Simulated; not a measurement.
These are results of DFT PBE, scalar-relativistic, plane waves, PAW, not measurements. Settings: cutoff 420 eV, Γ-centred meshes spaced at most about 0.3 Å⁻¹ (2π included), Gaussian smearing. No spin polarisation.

Each guess is relaxed in cell and atoms at zero pressure, on a coarse mesh first where it starts far from rest and then on a converged one. The steps can't lower the symmetry of the start, but it can rise. Energies are static (0 K, no zero-point motion).

Two unrelaxed guesses for SnPb2O3:

A.

```xyz
6
Lattice="3.7757 0.0000 0.0000 0.0000 3.7757 0.0000 0.0000 0.0000 8.3181" Properties=species:S:1:pos:R:3 pbc="T T T"
Sn    0.0000    0.0000    0.0000
Pb    0.0000    1.8878    6.0847
Pb    1.8878    0.0000    2.2334
O     0.0000    1.8878    3.1900
O     1.8878    0.0000    5.1281
O     1.8878    1.8878    0.0000
```

B.

```xyz
12
Lattice="3.9461 0.0000 0.0000 0.0000 3.9461 0.0000 0.0000 0.0000 15.0581" Properties=species:S:1:pos:R:3 pbc="T T T"
Sn    0.0000    1.9731   11.2359
Sn    1.9731    0.0000    3.8222
Pb    0.0000    1.9731    1.1971
Pb    0.0000    1.9731    6.2164
Pb    1.9731    0.0000   13.8609
Pb    1.9731    0.0000    8.8416
O     0.0000    0.0000   10.0388
O     0.0000    0.0000    0.0000
O     0.0000    0.0000    5.0193
O     1.9731    1.9731   10.0388
O     1.9731    1.9731    0.0000
O     1.9731    1.9731    5.0193
```

Question: Where do they end, and which end is lower?

Answer: B ends lower, by 259 meV/atom. A: P-4m2 at 19.8 Å³/atom → P-4m2 at 19.6 Å³/atom; B: P4/nmm at 19.5 Å³/atom → P4/nmm at 21.7 Å³/atom. Counting O atoms around Pb and Sn (those within 1.25 times the shortest such distance or 1.15 times the sum of covalent radii, 1.27 where that leaves under three; a plus sign parts nearer from farther groups; the shortest distance is added where it exceeds 1.18 times the sum of covalent radii), the end of A has Sn 4 from 2.5 Å, Pb 1+4 and the end of B has Sn 4, Pb 4. End of A. Conventional cell: a = 3.467 Å, c = 9.770 Å. Sn has 4 O at 2.45 Å; around Pb lie 1 O at 2.28 Å and 4 O at 2.52 Å; O on a site of symmetry 2mm is surrounded by 1 Pb at 2.28 Å and 4 Pb at 2.52 Å; 1 more site not described. End of B. Conventional cell: a = 3.987 Å, c = 16.408 Å. Around Sn lie 4 O at 2.28 Å; around Pb on its first site lie 4 O at 2.33 Å; around O on a site of symmetry 2mm lie 2 Sn at 2.28 Å, 2 Pb at 2.34 Å and 4 O at 2.82 Å; 2 more sites not described.

Cells without such a test can be saddle points. Shaken at random and relaxed again, the end of B came back. Neither end is the lowest form computed: that has space group P4mm (No. 99) and lies 9 meV/atom below the better end. No dispersion correction is applied, so the spacing and binding between layers, chains or molecules are poorly described (P4/nmm, P-4m2), and this can change margins and order among such cells. Spin–orbit coupling, which can matter for Pb, is left out. Some candidate types were left out of the draw beforehand, so a known form may be missing.
